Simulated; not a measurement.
# Cd3Hg2S5: competing structures

Method: DFT PBE, scalar-relativistic, plane waves, PAW. All cells share a 420 eV cutoff and Γ-centred k meshes spaced at most about 0.3 Å⁻¹ (2π included). No spin polarisation.

Formation energies are uncorrected and refer to the elements' standard structures at the same level. The references include crystalline Hg.

Temperature and zero-point effects are left out. Only the structures computed here compete, so a lower one can exist. These runs have no spin–orbit coupling, which can matter for Hg. Kohn–Sham gaps at this level usually fall short of measured ones. The missing spin–orbit coupling can work the other way here. The reference form of S is held partly by dispersion forces, which this level lacks.

Invented guesses were relaxed alike, and ends that match in structure were merged. ΔE counts from the first row. Coordination counts S atoms around Cd and Hg (those within 1.25 times the shortest such distance or 1.15 times the sum of covalent radii, 1.27 where that leaves under three). The ends were matched against large subsets of the Crystallography Open Database and the Materials Project, so a missing match doesn't prove that a structure is unreported.

| # | reached from | type and space group | atoms | Å³/atom | coordination | ΔE (meV/atom) | gap on mesh (eV) | in databases |
| --- | --- | --- | --- | --- | --- | --- | --- | --- |
| 1 | Cd and Hg ordered on zinc blende sites | R3m (No. 160) | 10 | 26.4 | Cd 4, Hg 4 | 0 | 0.19 | no match |
| 2 | Cd and Hg ordered on zinc blende sites | I-4m2 (No. 119) | 10 | 26.4 | Cd 4, Hg 4 | 0 | 0.32 | no match |
| 3 | Cd and Hg ordered on zinc blende sites | I-4m2 (No. 119) | 10 | 26.3 | Cd 4, Hg 4 | 1 | 0.37 | no match |

The first two are tied within the noise. The first: Space group R3m (No. 160), trigonal, a = 4.211 Å, c = 51.509 Å. Around Cd on its first site lie 4 S at 2.57 Å; around Cd on its second site lie 4 S at 2.57 Å; around Cd on its third site lie 4 S at 2.57 Å; Hg on its first site has 4 S at 2.59 Å; around S on its first site lie 4 Cd at 2.57 Å; 5 more sites not described. Its energy over the elements is −0.455 eV/atom. A negative formation energy is needed for stability but isn't enough: competing phases decide. An observed structure of this formula, if there is one, may be missing.

```xyz
10
Lattice="2.1053 1.2155 17.1696 -2.1053 1.2155 17.1696 0.0000 -2.4310 17.1696" Properties=species:S:1:pos:R:3 pbc="T T T"
Cd    0.0000    0.0000    0.0187
Cd    0.0000    0.0000   20.6003
Cd    0.0000    0.0000   41.1757
Hg    0.0000    0.0000   10.2862
Hg    0.0000    0.0000   30.9307
S     0.0000    0.0000    2.5896
S     0.0000    0.0000   23.1686
S     0.0000    0.0000   43.7444
S     0.0000    0.0000   12.8744
S     0.0000    0.0000   33.5242
```

The second: Space group I-4m2 (No. 119), tetragonal, a = 4.211 Å, c = 29.735 Å. Cd on a site of symmetry 2mm has 4 S at 2.57 Å; Cd on a site of symmetry -4m2 is surrounded by 4 S at 2.57 Å; Hg is surrounded by 4 S at 2.59 Å; S on a site of symmetry 2mm is surrounded by 2 Cd at 2.57 Å and 2 Hg at 2.59 Å; 2 more sites not described. Counting S atoms around Cd and Hg, the first and the second both have Cd 4, Hg 4. Shaken at random and relaxed again, row 1 came back. Shaken at random and relaxed again, row 2 came back. Shaken at random and relaxed again, row 3 came back. Cells without such a test can be saddle points.

```
CELL_PARAMETERS angstrom
-2.10540 2.10540 14.86751
2.10540 -2.10540 14.86751
2.10540 2.10540 -14.86751
ATOMIC_POSITIONS crystal
Cd 0.90099 0.90099 0.00000
Cd 0.50000 0.50000 0.00000
Cd 0.09901 0.09901 0.00000
Hg 0.69922 0.69922 0.00000
Hg 0.30078 0.30078 0.00000
S 0.35162 0.85162 0.50000
S 0.95050 0.45050 0.50000
S 0.54950 0.04950 0.50000
S 0.14838 0.64838 0.50000
S 0.75000 0.25000 0.50000
```
